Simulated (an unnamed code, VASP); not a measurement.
**One calculation of TiC3, two programs**

```
CELL_PARAMETERS angstrom
0.00000 3.12215 3.12215
3.12215 0.00000 3.12215
3.12215 3.12215 0.00000
ATOMIC_POSITIONS crystal
Ti 0.00000 0.00000 0.00000
C 0.50000 0.50000 0.50000
C 0.25000 0.25000 0.25000
C 0.75000 0.75000 0.75000
```

Change from the starting cell: species swapped into the Li3Pb type (Fm-3m, No. 225).

Alike in both runs: task relaxation of cell and atoms; functional PBE; k mesh 6 × 6 × 6; occupations gaussian, width 0.1 eV; no spin polarisation.

|  | VASP | unnamed code |
| --- | --- | --- |
| version | VASP 6.6.1 | unnamed code |
| potentials or method | VASP PAW PBE potentials, release 64 (Ti_sv, C) | scalar-relativistic, plane waves, PAW |
| plane-wave cutoff (eV) | 600 | 420 |
| valence electrons in the cell | 24 | 24 |

```csv
,VASP,unnamed code,unnamed code less VASP
"gap on the k mesh at the Fermi level, each at its own relaxed structure (eV)",none,none,-
relaxed volume (Å³/atom),8.90,8.89,-0.012
relaxed cell length with the largest relative difference (Å),3.693,3.691,-0.0016
energy change over the relaxation (meV/atom),-1061,-1062,-1.1
```

A gap of «none» marks a metal or a gap that the smearing closes.

Caveats: the volume moved by over 15 % (VASP).

Cost of the runs:

|  | VASP | unnamed code |
| --- | --- | --- |
| wall time | not given | 11 s |
| run on | 1 core | 1 thread |
| processor | Intel Xeon 6975P-C (Granite Rapids) | Intel Xeon at 2.7 GHz |
| launch command | `mpirun -np 1 vasp_std > vasp.out` | `dft run input.yaml --threads 1 --pin off --max-ram 2560MiB --backend cpu --events-out ev --progress --plain --runs-dir out` |

Each run was timed once on a host shared with other jobs, which can slow it. The unnamed code's time covers its whole relaxation, of 7 steps. The unnamed code was a development build.
